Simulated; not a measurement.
# LuBi: a single-point run

Aim: a sound single-point run of LuBi. The structure is shown as the input types it. The cell is built on a prototype (h-MgO type) and needn't be the phase found in nature.

Computed with an electronic-structure code (density functional or hybrid calculation with the settings of its input, plane waves (as first typed), unless a step's input says otherwise).

3 further runs of the same task are left out: 1 for a known fault of the program, 2 that didn't finish.

**1. The system as given**

Symmetry: P6_3/mmc, No. 194, hexagonal system. Conventional cell: a = 5.256 Å, b = 5.256 Å, c = 6.140 Å, α = 90.00°, β = 90.00°, γ = 120.00°. Lu (site symmetry -6m2) has 5 Bi at 3.03 to 3.07 Å as nearest neighbours. Bi (site symmetry -6m2) is surrounded by 5 Lu at 3.03 to 3.07 Å.

As a file:

```cif
data_structure
_symmetry_space_group_name_H-M 'P 1'
_symmetry_Int_Tables_number 1
_cell_length_a 5.2562
_cell_length_b 5.2562
_cell_length_c 6.1398
_cell_angle_alpha 90.000
_cell_angle_beta 90.000
_cell_angle_gamma 120.000
_cell_volume 146.90
loop_
_atom_site_label
_atom_site_type_symbol
_atom_site_fract_x
_atom_site_fract_y
_atom_site_fract_z
_atom_site_occupancy
Lu1 Lu 0.33333 0.66667 0.25000 1
Lu2 Lu 0.66667 0.33333 0.75000 1
Bi1 Bi 0.66667 0.33333 0.25000 1
Bi2 Bi 0.33333 0.66667 0.75000 1
```

**2. The calculation**

input.yaml

```yaml
crystal:
  lattice:
    - [5.2561668718, 0.0, 0.0]
    - [-2.6280834359, 4.5519740375, 0.0]
    - [0.0, 0.0, 6.1397761105]
  atoms:
    - { symbol: Lu, position: [0.3333333333, 0.6666666667, 0.25] }
    - { symbol: Lu, position: [0.6666666667, 0.3333333333, 0.75] }
    - { symbol: Bi, position: [0.6666666667, 0.3333333333, 0.25] }
    - { symbol: Bi, position: [0.3333333333, 0.6666666667, 0.75] }
kpoints:
  mp_grid: { grid: [6, 6, 4] }
hamiltonian:
  xc: pbe
scf:
  occupations: { method: fermi_dirac, width: 0.02 }
  n_extra_bands: 5
  max_iter: 97
output:
  forces: true
  stress: true
  eigenvalues: true
basis:
  ecutwfc: 120
```

Launch:

```sh
$ dft run input.yaml --threads 4 --pin off --max-ram 3686MiB --backend cpu --events-out ev --progress --plain --runs-dir out
```

**Question.** How will this run end, and is anything wrong with its input?

This run ends as converged, with warnings (cutoff below recommended). Its log warns: «basis.ecutwfc = 120 eV is below the records' recommended 420 eV ...»

In the input, basis.ecutwfc is 120. The basis cutoff is far too low: the plane waves can't represent the orbitals near the cores. The potentials' recommended cutoff is 420 eV.

The test: delete basis.ecutwfc (the default then holds).

Run times: of two timed runs behind this (inputs of 4 atoms), the shorter took 1.1 s of wall time and the longer 4.3 s, on 4 threads (processor not recorded). For example: PBE single point, 4.3 s. The program was a development build.
